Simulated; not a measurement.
Theory: DFT PBE, scalar-relativistic, plane waves, PAW. All cells share a 420 eV cutoff and Γ-centred k meshes spaced at most about 0.3 Å⁻¹ (about 0.25 or finer for metals, 2π included). No spin polarisation.

All energies are static (0 K, no zero-point motion).

Compare these two cells of LiTaBe₂N₃, each relaxed at this level.

A.

Space group Cm (No. 8). a = 11.514 Å, b = 2.891 Å, c = 4.280 Å, α = 90.00°, β = 91.01°, γ = 90.00°
```json
{"atom": "Li", "site": "2a", "symmetry": "m", "x": "0.3400", "y": "0.0000", "z": "0.2746"}
{"atom": "Ta", "site": "2a", "symmetry": "m", "x": "0.2215", "y": "0.5000", "z": "0.7517"}
{"atom": "Be", "site": "2a", "symmetry": "m", "x": "0.4921", "y": "0.0000", "z": "0.8120"}
{"atom": "Be", "site": "2a", "symmetry": "m", "x": "0.1355", "y": "0.0000", "z": "0.1962"}
{"atom": "N", "site": "2a", "symmetry": "m", "x": "0.0689", "y": "0.0000", "z": "0.8485"}
{"atom": "N", "site": "2a", "symmetry": "m", "x": "0.2024", "y": "0.5000", "z": "0.2774"}
{"atom": "N", "site": "2a", "symmetry": "m", "x": "0.3520", "y": "0.0000", "z": "0.7770"}
```

B.

Space group P31m (No. 157). a = 4.990 Å, b = 4.990 Å, c = 5.920 Å, α = 90.00°, β = 90.00°, γ = 120.00°
| atom | site | symmetry | x | y | z |
| --- | --- | --- | --- | --- | --- |
| Li | 1a | 3.m | 0.0000 | 0.0000 | 0.9287 |
| Ta | 1a | 3.m | 0.0000 | 0.0000 | 0.3569 |
| Be | 2b | 3.. | 0.3333 | 0.6667 | 0.2115 |
| N | 3c | ..m | 0.6597 | 0.0000 | 0.2166 |

Question: Which is lower in energy, and by how much?

Answer: A is lower, by 241 meV/atom. A has space group Cm (No. 8), 10.2 Å³/atom and no gap on its mesh; B has space group P31m (No. 157), 18.2 Å³/atom and no gap. Counting N atoms around Be, Li and Ta (those within 1.25 times the shortest such distance or 1.15 times the sum of covalent radii; the shortest distance is added where it is long for a bond), A has Li 4, Ta 6, Be 3 and B has Li 3 from 2.4 Å, Ta 3, Be 3. The denser one is the lower, and pressure would at first widen the difference. Both come from invented guesses.

These runs have no spin–orbit coupling, which can matter for Ta. A magnetic state wasn't ruled out in cells without spin, among them Cm, P31m. Cells relaxed within their symmetry can be saddle points.
